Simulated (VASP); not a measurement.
# TiS (P-6m2) in VASP: notebook

One crystal, TiS, is run at these levels: r2SCAN; tasks: single point.

Program: VASP 6.6.1. These are calculated values, not measurements. Logs are shortened: lines on timing, memory, paths and dates and some standing lists are left out, and cuts for length are marked.

### Step 1. The structure

The structure is hexagonal, space group P-6m2 (No. 187). Conventional cell: a = 3.609 Å, b = 3.609 Å, c = 3.522 Å, α = 90.00°, β = 90.00°, γ = 120.00°. Ti (site symmetry -6m2) is surrounded by 6 S at 2.73 Å. S (site symmetry -6m2) is surrounded by 6 Ti at 2.73 Å.

The cell comes from a database or a generator and needn't be the stable form of this composition.

### Step 2. Single point, r2SCAN, collinear spin, ferromagnetic start

Contents of INCAR:

```
ALGO = Normal
EDIFF = 1E-7
ENCUT = 520
ISIF = 2
ISMEAR = 0
ISPIN = 2
LASPH = True
LCHARG = False
LMAXMIX = 4
LMIXTAU = True
LORBIT = 11
LREAL = False
LWAVE = False
MAGMOM = 1 0
METAGGA = R2SCAN
NELM = 100
PREC = Accurate
SIGMA = 0.05
```

Contents of KPOINTS:

```
k-points
0
Gamma
  6 6 5
```

Contents of POSCAR:

```
TiS
1.0
    3.6086577700      0.0000000000      0.0000000000
   -1.8043288800      3.1251893000      0.0000000000
    0.0000000000      0.0000000000      3.5218711900
Ti S
1 1
Direct
    0.0000000000      0.0000000000      0.0000000000
    0.6666666667      0.3333333333      0.5000000000
```

Potentials or basis: VASP PAW PBE potentials, release 64 (Ti_sv, S).

On the command line:

```console
cat potpaw_PBE.64/Ti_sv/POTCAR potpaw_PBE.64/S/POTCAR > POTCAR
mpirun -np 1 vasp_std > vasp.out
```

OUTCAR:

```text
EDIFF = 1E-7
   ENCUT = 520
   ISIF = 2
   ISMEAR = 0
   ISPIN = 2
   LASPH = True
   LORBIT = 11
   LREAL = False
   METAGGA = R2SCAN
   NELM = 100
   PREC = Accurate

 ion  position               nearest neighbor table
   1  0.000  0.000  0.000-   2 2.73   2 2.73   2 2.73   2 2.73   2 2.73   2 2.73
   2  0.667  0.333  0.500-   1 2.73   1 2.73   1 2.73   1 2.73   1 2.73   1 2.73

  LATTYP: Found a hexagonal cell.
 ALAT       =     3.6086577700
 C/A-ratio  =     0.9759504543

  Lattice vectors:

 A1 = (   3.6086577700,   0.0000000000,   0.0000000000)
 A2 = (  -1.8043288800,   3.1251893000,   0.0000000000)
 A3 = (   0.0000000000,   0.0000000000,   3.5218711900)

Analysis of symmetry for initial positions (statically):
=====================================================================
 Subroutine PRICEL returns:
 Original cell was already a primitive cell.

 Routine SETGRP: Setting up the symmetry group for a
 hexagonal supercell.

 Subroutine GETGRP returns: Found 12 space group operations
 (whereof 12 operations were pure point group operations)
 out of a pool of 24 trial point group operations.

The static configuration has the point symmetry D_3h.

Analysis of symmetry for dynamics (positions and initial velocities):
=====================================================================
 Subroutine PRICEL returns:
 Original cell was already a primitive cell.

 Routine SETGRP: Setting up the symmetry group for a
 hexagonal supercell.

 Subroutine GETGRP returns: Found 12 space group operations
 (whereof 12 operations were pure point group operations)
 out of a pool of 24 trial point group operations.

The dynamic configuration has the point symmetry D_3h.

Analysis of structural, dynamic, and magnetic symmetry:
=====================================================================
 Subroutine PRICEL returns:
 Original cell was already a primitive cell.

 Routine SETGRP: Setting up the symmetry group for a
 hexagonal supercell.

 Subroutine GETGRP returns: Found 12 space group operations
 (whereof 12 operations were pure point group operations)
 out of a pool of 24 trial point group operations.

The overall configuration has the point symmetry D_3h.

 Subroutine INISYM returns: Found 12 space group operations
 (whereof 12 operations are pure point group operations),
 and found     1 'primitive' translations

----------------------------------------------------------------------------------------

                                     Primitive cell

  volume of cell :      39.7187
[... 141 lines left out ...]
 fundamental gap:      0.2381499129
 Fermi energy:         6.8137101787

 spin component 1

 k-point     1 :       0.0000    0.0000    0.0000
  band No.  band energies     occupation
      1     -53.6148      1.00000
      2     -28.8493      1.00000
      3     -28.7308      1.00000
      4     -28.7307      1.00000
      5      -8.3183      1.00000
      6       3.6783      1.00000
      7       3.6783      1.00000
      8       3.8082      1.00000
      9       5.2263      1.00000
     10       7.6674      0.00000
     11       7.6675      0.00000
     12       8.3175      0.00000
     13       8.3176      0.00000
     14       8.7113      0.00000
[... 325 lines left out ...]
  band No.  band energies     occupation
      1     -53.6060      1.00000
      2     -28.8877      1.00000
      3     -28.7685      1.00000
      4     -28.7652      1.00000
      5      -6.8654      1.00000
      6       1.4016      1.00000
      7       1.4922      1.00000
      8       2.1008      1.00000
      9       6.5643      1.00000
     10       7.8335      0.00000
     11       8.0991      0.00000
     12       8.7491      0.00000
     13       9.0011      0.00000
     14      10.7850      0.00000
 Fermi energy:         6.8137101787

 spin component 2

 k-point     1 :       0.0000    0.0000    0.0000
  band No.  band energies     occupation
      1     -53.6148      1.00000
      2     -28.8493      1.00000
      3     -28.7308      1.00000
      4     -28.7307      1.00000
      5      -8.3183      1.00000
      6       3.6783      1.00000
      7       3.6783      1.00000
      8       3.8082      1.00000
      9       5.2263      1.00000
     10       7.6674      0.00000
     11       7.6675      0.00000
     12       8.3175      0.00000
     13       8.3176      0.00000
     14       8.7113      0.00000
[... 326 lines left out ...]
      1     -53.6060      1.00000
      2     -28.8877      1.00000
      3     -28.7685      1.00000
      4     -28.7651      1.00000
      5      -6.8653      1.00000
      6       1.4016      1.00000
      7       1.4922      1.00000
      8       2.1008      1.00000
      9       6.5643      1.00000
     10       7.8335      0.00000
     11       8.0991      0.00000
     12       8.7491      0.00000
     13       9.0011      0.00000
     14      10.7577      0.00000

------------------------ aborting loop because EDIFF is reached ----------------------------------------

  FORCE on cell =-STRESS in cart. coord.  units (eV):
  Direction    XX          YY          ZZ          XY          YZ          ZX
  --------------------------------------------------------------------------------------
  -------------------------------------------------------------------------------------
  Total       -5.2955155     -5.2955155     -6.3512250     -0.0000000      0.0000000     -0.0000000
  in kB     -213.6108611   -213.6108608   -256.1961440     -0.0000003      0.0000000     -0.0000000
  external PRESSURE =    -227.8059553 kB  Pullay stress =       0.0000000 kB

 VOLUME and BASIS-vectors are now :
 -----------------------------------------------------------------------------
  energy-cutoff  :      520.00
  volume of cell :       39.72
      direct lattice vectors                 reciprocal lattice vectors
     3.608657770  0.000000000  0.000000000     0.277111343  0.159990308  0.000000000
    -1.804328880  3.125189300  0.000000000     0.000000000  0.319980617  0.000000000
     0.000000000  0.000000000  3.521871190     0.000000000  0.000000000  0.283939970

 POSITION                                       TOTAL-FORCE (eV/Angst)
 -----------------------------------------------------------------------------------
      0.00000      0.00000      0.00000        -0.000000     -0.000000      0.000000
      1.80433      1.04173      1.76094         0.000000      0.000000      0.000000
 -----------------------------------------------------------------------------------
    total drift:                               -0.000000      0.000000      0.000000

  FREE ENERGIE OF THE ION-ELECTRON SYSTEM (eV)
  ---------------------------------------------------
  free  energy   TOTEN  =       -23.3489084304 eV

  energy  without entropy=      -23.3489006793  energy(sigma->0) =      -23.34890455

 total charge

# of ion       s       p       d       tot
------------------------------------------
    1        2.110   6.054   1.782   9.946
    2        1.307   2.379   0.000   3.686
--------------------------------------------------
tot          3.417   8.433   1.782  13.632

 magnetization (x)

# of ion       s       p       d       tot
------------------------------------------
    1       -0.000   0.000  -0.000  -0.000
    2        0.000   0.000   0.000   0.000
--------------------------------------------------
tot          0.000   0.000  -0.000   0.000
```

stdout:

```text
POSCAR found type information on POSCAR TiS
 POSCAR found :  2 types and       2 ions
 scaLAPACK will be used
 -----------------------------------------------------------------------------
|                                                                             |
|                                                                             |
|     You enforced a specific xc type in the INCAR file but a different       |
|     I HOPE YOU KNOW WHAT YOU ARE DOING!                                     |
|                                                                             |
 -----------------------------------------------------------------------------

 LDA part: xc-table for (None), standard interpolation
 POSCAR, INCAR and KPOINTS ok, starting setup
 FFT: planning ... GRIDC
 FFT: planning ... GRID_SOFT
 FFT: planning ... GRID
 WAVECAR not read
 entering main loop
```

It took 49 s on 1 thread of Intel Xeon 6975P-C (Granite Rapids), shared host; peak memory 0.19 GiB.

What came out:

```
Free energy                                           : -23.3489 eV
Pressure                                              : -22.8 GPa
Band gap on the k mesh                                : none (metal or under the smearing width)
Net moment                                            : 0.00 μB per cell
Valence electrons inside the program's atomic spheres : Ti 9.95; S 3.69
```

Caveat: so large a pressure means that the cell lies far from this level's equilibrium, or that cutoff or potentials fall short; the potentials were made for another functional, which shifts forces and pressure.

### Step 3. Single point, r2SCAN, collinear spin, antiferromagnetic start

Contents of INCAR:

```
SYSTEM = TiS
PREC     = Accurate       ! precision mode
ENCUT    = 520            ! plane-wave cutoff, eV
EDIFF    = 1E-6           ! SCF threshold, eV
ISMEAR   = 0              ! smearing method
SIGMA    = 0.05           ! smearing width, eV
LREAL    = .False.        ! projectors in reciprocal space
LASPH    = .True.         ! aspherical terms in the spheres
NELM     = 80             ! most SCF steps
ALGO     = Normal         ! electronic algorithm
ISIF     = 2              ! what is computed and relaxed
LWAVE    = .False.        ! write WAVECAR
LCHARG   = .False.        ! write CHGCAR
ISPIN    = 2              ! spin polarisation
MAGMOM   = 1 -1 0 0       ! initial moments
LORBIT   = 11             ! projections on sites
LMAXMIX  = 4              ! l up to which the mixer works
METAGGA  = R2SCAN         ! meta-GGA
LMIXTAU  = .True.       
NBANDS   = 30             ! bands
```

Contents of KPOINTS:

```
regular mesh
0
Gamma
  6 6 6
  0 0 0
```

Contents of POSCAR:

```
TiS
1.0
   -1.8043288800      3.1251893000      3.5218711900
    3.6086577700      0.0000000000      3.5218711900
    1.8043288900      3.1251893000      0.0000000000
Ti S
2 2
Direct
    0.0000000000      0.0000000000      0.0000000000
    0.5000000000      0.5000000000      0.5000000000
    0.0833333333      0.4166666667      0.2500000000
    0.5833333333      0.9166666667      0.7500000000
```

Potentials or basis: VASP PAW PBE potentials, release 64 (Ti_sv, S).

On the command line:

```console
cat potpaw_PBE.64/Ti_sv/POTCAR potpaw_PBE.64/S/POTCAR > POTCAR
mpirun -np 1 vasp_std > vasp.out
```

OUTCAR:

```text
SYSTEM = TiS
   PREC = Accurate
   ENCUT = 520
   EDIFF = 1E-6
   ISMEAR = 0
   LREAL = .False.
   LASPH = .True.
   NELM = 80
   ISIF = 2
   ISPIN = 2
   LORBIT = 11
   METAGGA = R2SCAN

 ion  position               nearest neighbor table
   1  0.000  0.000  0.000-   4 2.73   3 2.73   3 2.73   4 2.73   3 2.73   4 2.73
   2  0.500  0.500  0.500-   3 2.73   4 2.73   4 2.73   3 2.73   3 2.73   4 2.73
   3  0.083  0.417  0.250-   2 2.73   1 2.73   1 2.73   2 2.73   2 2.73   1 2.73
   4  0.583  0.917  0.750-   1 2.73   2 2.73   2 2.73   1 2.73   1 2.73   2 2.73

  LATTYP: Found a body centered orthorhombic cell.
 ALAT       =     3.6086577704
 B/A-ratio  =     1.7320508058
 C/A-ratio  =     1.9519009083

  Lattice vectors:

 A1 = (   1.8043288800,  -3.1251893000,  -3.5218711900)
[... 1845 lines left out ...]

 POSITION                                       TOTAL-FORCE (eV/Angst)
 -----------------------------------------------------------------------------------
      0.00000      0.00000      0.00000         0.003094     -0.001787      0.000000
      1.80433      3.12519      3.52187         0.003094     -0.001787      0.000000
      1.80433      1.04173      1.76094        -0.003094      0.001787      0.000000
      3.60866      4.16692      5.28281        -0.003094      0.001787      0.000000
 -----------------------------------------------------------------------------------
    total drift:                                0.011988     -0.006921      0.000000

  FREE ENERGIE OF THE ION-ELECTRON SYSTEM (eV)
  ---------------------------------------------------
  free  energy   TOTEN  =       -46.8748260967 eV

  energy  without entropy=      -46.8748214799  energy(sigma->0) =      -46.87482379

 total charge

# of ion       s       p       d       tot
------------------------------------------
    1        2.107   6.050   1.828   9.985
    2        2.107   6.050   1.828   9.985
    3        1.306   2.403   0.000   3.710
    4        1.306   2.403   0.000   3.710
--------------------------------------------------
tot          6.827  16.907   3.656  27.389

 magnetization (x)

# of ion       s       p       d       tot
------------------------------------------
    1        0.019   0.015   1.093   1.128
    2       -0.019  -0.015  -1.093  -1.128
    3        0.000   0.000   0.000   0.000
    4        0.000   0.000   0.000   0.000
--------------------------------------------------
tot          0.000   0.000   0.000   0.000
```

stdout:

```text
POSCAR found type information on POSCAR TiS
 POSCAR found :  2 types and       4 ions
 scaLAPACK will be used
 -----------------------------------------------------------------------------
|                                                                             |
|                                                                             |
|     You enforced a specific xc type in the INCAR file but a different       |
|     I HOPE YOU KNOW WHAT YOU ARE DOING!                                     |
|                                                                             |
 -----------------------------------------------------------------------------

 LDA part: xc-table for (None), standard interpolation
 POSCAR, INCAR and KPOINTS ok, starting setup
 FFT: planning ... GRIDC
 FFT: planning ... GRID_SOFT
 FFT: planning ... GRID
 WAVECAR not read
 entering main loop
```

Run time: 8.3 min. Hardware: 1 thread of Intel Xeon 6975P-C (Granite Rapids), shared host; peak memory 0.36 GiB.

Results:

| Item | Value |
| --- | --- |
| Free energy | -46.8748 eV |
| Pressure | -18.0 GPa |
| Largest force | 0.004 eV/Å |
| Band gap on the k mesh | 0.22 eV |
| Net moment | 0.00 μB per cell |
| Site moments | Ti +1.13, -1.13; S +0.00 μB |
| Valence electrons inside the program's atomic spheres | Ti 9.98; S 3.71 |

Forces in eV/Å, atoms in the order of the input:
```
Ti   0.003 -0.002  0.000
Ti   0.003 -0.002  0.000
S   -0.003  0.002  0.000
S   -0.003  0.002  0.000
```

Caveat: so large a pressure means that the cell lies far from this level's equilibrium, or that cutoff or potentials fall short; the potentials were made for another functional, which shifts forces and pressure. r2SCAN opens gaps a little over a GGA but as a rule still falls short of measured ones.
